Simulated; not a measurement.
**GdB$_{6}$ under several functionals and dispersion corrections (calculated)**

Starting cell:

Space group Pm-3m (No. 221). a = 4.112 Å, b = 4.112 Å, c = 4.112 Å, α = 90.00°, β = 90.00°, γ = 90.00°
```
atom  site  symmetry       x       y       z
  Gd    1a      m-3m  0.0000  0.0000  0.0000
   B    6f      4m.m  0.1991  0.5000  0.5000
```

Plane waves and PAW, scalar-relativistic (no spin–orbit coupling), 6×6×6 k-mesh. Spin-polarised, started with parallel moments of up to 7.8 μB. In the setting of the table the starting cell (space group Pm-3m) has 4.112 × 4.112 × 4.112 Å. Each functional was followed to zero pressure with shape and atoms relaxed, then fitted over four more volumes within ±4 % of it.

**Question.** What cell, stiffness and gap does each give?

**Answer.** 
```
                    functional  V0 (Å³/atom)                     cell  B0 (GPa)  B′ from the pressures               gap on the mesh  largest moment in an atom's sphere (μB)  cutoff (eV)
           LDA +U (Gd: 6.0 eV)          9.49  4.050 × 4.050 × 4.050 Å       187                    3.6  zero (metallic on this mesh)                                     7.01          420
r2SCAN + rVV10 +U (Gd: 4.0 eV)          9.81  4.096 × 4.096 × 4.096 Å       182                    3.5  zero (metallic on this mesh)                                     7.08          500
          BLYP +U (Gd: 6.0 eV)         10.11  4.136 × 4.136 × 4.136 Å       165                    3.6  zero (metallic on this mesh)                                     7.05          420
```

The volumes span 6.5 %, from LDA +U (Gd: 6.0 eV) to BLYP +U (Gd: 6.0 eV), and the stiffness falls as the cell grows.

Caveats: filled bands differ between k-points; not tested for a lower state; only parallel moments were run, and the real order may differ; state of the open shells carried from another run; stress loosely converged.

Points behind the fit for LDA +U (Gd: 6.0 eV):

| V (Å³/atom) | E − Emin (meV/atom) | P (GPa) |
| --- | --- | --- |
| 9.110 | 9.46 | 8.25 |
| 9.300 | 2.30 | 3.95 |
| 9.490 | 0.00 | 0.03 |
| 9.680 | 2.10 | -3.54 |
| 9.869 | 8.27 | -6.81 |

Cost: 21 of the runs behind this (inputs of 7 atoms) needed 1.1 to 9.7 s of wall time each (median 3.3 s), on 8 threads of Arm Neoverse V2. Among them: BLYP+U relaxation (6 runs), 1.5 to 3.6 s each; LDA+U relaxation (6 runs), 2.7 to 3.6 s each. Launch command: `dft run input.yaml --threads 8 --pin off --max-ram 12288MiB --backend cpu --events-out ev --progress --plain --runs-dir out`. The times give a sense of scale, and aren't a controlled comparison. The hosts were shared, and the program was a development build.
